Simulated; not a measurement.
Pd, bcc: geometry optimisation

All numbers below come from DFT, revPBE, plane waves (420 eV) with PAW, scalar-relativistic. (PAW data from PBE, frozen cores regenerated.)

k-point mesh 14×14×14, Fermi-Dirac smearing 0.05 eV, starting moments 0.50 μB. Cell and atoms relax.

Starting structure:

```
Pd
1.0
    -1.54367    1.54367    1.54367
     1.54367   -1.54367    1.54367
     1.54367    1.54367   -1.54367
Pd
1
Cartesian
  0.0000 0.0000 0.0000
```

Task: What cell does the relaxation end in?

Result: Im-3m with a = 3.160 Å; 15.78 Å³ per atom against 14.71 at the start (7.3 %).

Task: How much energy does the relaxation gain?

Result: 39.1 meV per atom.

Task: Which magnetic state does it end in?

Result: non-magnetic.

The revPBE relaxation behind this took 8.1 s of wall time on 2 threads of Arm Neoverse V1. The host was shared, and the program was a development build.
